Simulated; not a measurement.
This input for CsCl-type BaSi was spoiled on purpose:

```yaml
crystal:
  lattice:
    - [3.9949895872, 0.0, 0.0]
    - [0.0, 3.9949895872, 0.0]
    - [0.0, 0.0, 3.9949895872]
  atoms:
    - { symbol: Xx, position: [0.0, 0.0, 0.0] }
    - { symbol: Si, position: [0.5, 0.5, 0.5] }
basis:
  ecutwfc: 420
  ecutrho_ratio: 4
kpoints:
  mp_grid: { grid: [8, 8, 8] }
hamiltonian:
  xc: pbe
scf:
  occupations: { method: gaussian, width: 0.05 }
  max_iter: 80
output:
  forces: true
  stress: true
```

Launched as:
```sh
dft run input.yaml --threads 2 --pin off --max-ram 2662MiB --backend cpu --events-out ev --progress --plain --runs-dir out
```

Q: What is wrong with it?

A: An unknown element. Against the sound input: crystal.atoms[0].symbol: "Ba" → "Xx" (the cap on iterations is only a precaution).

What the program printed:

```
Error: YAML parse error: error: line 7 column 17: `Xx` is not an element symbol (H … Og, case-exact)
```

The input was refused before any iteration. Cost: 0.03 s on 2 threads of Arm Neoverse V1, on a shared host, peak memory 0.02 GiB. The run before the change (PBE, 420 eV, 8×8×8 mesh) gave:

```tsv
run	P (GPa)	gap on the mesh (eV)	cell moment (μB)	largest force component (eV/Å)
sound	0.0	metal	–	0.000
```

This is a trial structure; measured cells of the compound in the Crystallography Open Database are in space group Cmcm.
